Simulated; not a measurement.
**Sc2Ga4S: start and end of a relaxation**

The guess for Sc2Ga4S was proposed by analogy with related compounds (P4/mmm, No. 123). Its size is a guess.

start:

Space group P4/mmm (No. 123). a = 4.100 Å, b = 4.100 Å, c = 7.600 Å, α = 90.00°, β = 90.00°, γ = 90.00°
| atom | site | symmetry | x | y | z |
| --- | --- | --- | --- | --- | --- |
| Sc | 1b | 4/mmm | 0.0000 | 0.0000 | 0.5000 |
| Sc | 1a | 4/mmm | 0.0000 | 0.0000 | 0.0000 |
| Ga | 4i | 2mm. | 0.0000 | 0.5000 | 0.7300 |
| S | 1c | 4/mmm | 0.5000 | 0.5000 | 0.0000 |

Theory: DFT PBE, scalar-relativistic, plane waves, PAW. Cutoff 420 eV, Gaussian smearing, Γ-centred meshes. Cell and atoms relax first on a coarse mesh, the cell is then made exact in the group found at 0.06 to 0.08 Å, and last on a converged mesh; the steps can't lower the symmetry of their start. No spin polarisation.

end:

Space group P4/mmm (No. 123). a = 3.847 Å, b = 3.847 Å, c = 9.023 Å, α = 90.00°, β = 90.00°, γ = 90.00°
```tsv
atom	site	symmetry	x	y	z
Sc	1b	4/mmm	0.0000	0.0000	0.5000
Sc	1a	4/mmm	0.0000	0.0000	0.0000
Ga	4i	2mm.	0.0000	0.5000	0.7290
S	1c	4/mmm	0.5000	0.5000	0.0000
```

The symmetry stays P4/mmm (No. 123). The volume per atom grows by 4.5 %, from 18.3 to 19.1 Å³. The shortest distance goes from 2.69 Å (Sc–Ga) to 2.72 Å (Sc–S and Ga–Ga). The ratio c/a of the conventional cell changes by a factor of 1.27.

For Sc2Ga4S, the volume per atom is 19.08 Å³, the density is 4.99 g/cm³ and the energy over the elements is −0.44 eV/atom. The gap on the 8×8×4 mesh of the 7-atom cell is 0 eV (a metal).

Energies over the elements count from the elements' standard structures at the same level, with no fitted energy shifts.

The last run used Gaussian smearing of 0.10 eV. The reference form of S is held partly by dispersion forces, which this level lacks. A structure relaxed within its symmetry needn't be a true minimum. Another cell of the same search, in P-1, lies 233 meV/atom lower, so this cell isn't the stable form at this level.

Wall times with 7 atoms in the input, where recorded: PBE single point, 22 s; PBE cell relaxation (3 runs), 33 s to 8.2 min each. They ran on one thread of Intel Xeon Platinum 8488C (Sapphire Rapids). Launch command: `dft run input.yaml --threads 1 --pin off --max-ram 2560MiB --backend cpu --events-out ev --progress --plain --runs-dir out`. The times give a sense of scale, and aren't a controlled comparison. The hosts were shared, and the program was a development build.
